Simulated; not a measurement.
An input (plane waves, PAW) for ThCr2Si2-type LaIr2Si2 that has something wrong with it:

```yaml
crystal:
  lattice:
    - [-2.0707252258, 2.0707252258, 5.1838743856]
    - [2.0707252258, -2.0707252258, 5.1838743856]
    - [2.0707252258, 2.0707252258, -5.1838743856]
  atoms:
    - { symbol: La, position: [0.0, 0.0, 0.0] }
    - { symbol: Ir, position: [0.75, 0.25, 0.5] }
    - { symbol: Ir, position: [0.25, 0.75, 0.5] }
    - { symbol: Si, position: [0.372363725, 0.372363725, 0.0] }
    - { symbol: Si, position: [0.627636275, 0.627636275, 0.0] }
basis:
  ecutwfc: 420
  ecutrho_ratio: 4
kpoints:
  mp_grid: { grid: [10, 10, 10] }
hamiltonian:
  xc: pbe
scf:
  max_iter: 60
output:
  forces: true
  stress: true
```

Launched as:
```sh
dft run input.yaml --threads 4 --pin off --max-ram 8192MiB --backend cpu --events-out ev --progress --plain --runs-dir out
```

Task: What is wrong with it?

Result: No occupation method. Against the sound input: scf.occupations: {"method": "gaussian", "width": 0.05} → null (the cap on iterations is only a precaution).

What the program printed:

```
Error: YAML parse error: `scf.occupations.method` is required: fixed only where the cell keeps a band gap throughout the run, explicit beside scf.occupations.values (under evaluate: without them), else a smearing such as fermi_dirac (scf.occupations.width is optional; its entry in the input reference gives the default)
```

The input was refused before any iteration. Cost: 0.06 s on 4 threads of AMD EPYC (Zen 3), on a shared host, peak memory 0.027 GiB. The run before the change (PBE, 420 eV, 10×10×10 mesh) gave:

```tsv
run	P (GPa)	gap on the mesh (eV)	cell moment (μB)	largest force component (eV/Å)
sound	0.0	metal	–	0.000
```

The start was a prototype's sites filled with these elements; the Crystallography Open Database holds the compound in this structure.

Of that run: The cell is a metal with an odd number of electrons, and spin polarisation wasn't tried.
